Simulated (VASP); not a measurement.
Here is a VASP 6.6.1 calculation.

The input INCAR:

```
PREC = Accurate
ENCUT = 520
EDIFF = 1E-6
ISMEAR = 0
SIGMA = 0.1
LREAL = False
LASPH = True
NELM = 150
ALGO = Fast
ISIF = 2
LWAVE = False
LCHARG = False
LMAXMIX = 4
LDAU = True
LDAUTYPE = 2
LDAUL = 2 -1
LDAUU = 1 0
LDAUJ = 0 0
LDAUPRINT = 1
GGA = PE
NBANDS = 38
```

The input KPOINTS:

```
regular mesh
0
Gamma
  5 3 3
```

The input POSCAR:

```
HfC
1.0
   -2.0544530000      0.0363480000      2.1207970000
    2.2740150000     -4.4753550000      2.2676630000
    2.0178080000      4.2918430000      2.1568470000
Hf C
4 4
Direct
    0.9931708487      0.0055265935      0.0116191794
    0.9828259183      0.5001183963      0.4914149024
    0.5205336974      0.9904163050      0.4894224239
    0.5289065003      0.4905123025      0.9817020315
    1.0072095240      0.2327428118      0.7389568199
   -0.0192920021      0.7465744550      0.2493413542
    0.4917093925      0.2734136899      0.2719099163
    0.4698503229      0.7587919104      0.7374929723
```

Potentials or basis: VASP PAW PBE potentials, release 64 (Hf_pv, C).

Run with:

```bash
$ cat potpaw_PBE.64/Hf_pv/POTCAR potpaw_PBE.64/C/POTCAR > POTCAR
$ mpirun -np 1 vasp_std > vasp.out
```

Question: Predict the largest force.

Answer: 4.210 eV/Å.

Question: Estimate the pressure.

Answer: 97.3 GPa.

Question: Predict the band gap on the k mesh.

Answer: None (metal or under the smearing width).

Stress tensor (GPa, compression positive):
```
123.44  11.98  -9.83
 11.98  78.41   5.34
 -9.83   5.34  89.90
```

Caveat: the k mesh is coarse (spacing up to 0.43 Å⁻¹), so the values aren't converged; the pressure on the cell as given is tens of GPa; U without spin polarisation on a metal has little footing; the U is typed as a test and isn't derived for this compound; forces of over 1 eV/Å show positions far from the minimum, so gaps and moduli don't describe the material at rest. Spin-orbit coupling is left out, which matters for the levels of Hf.

Cost: the PBE+U single point behind this (8 atoms in its input) took 43 s on one MPI rank of Intel Xeon 6975P-C (Granite Rapids). The host was shared with other jobs, which can slow a run.
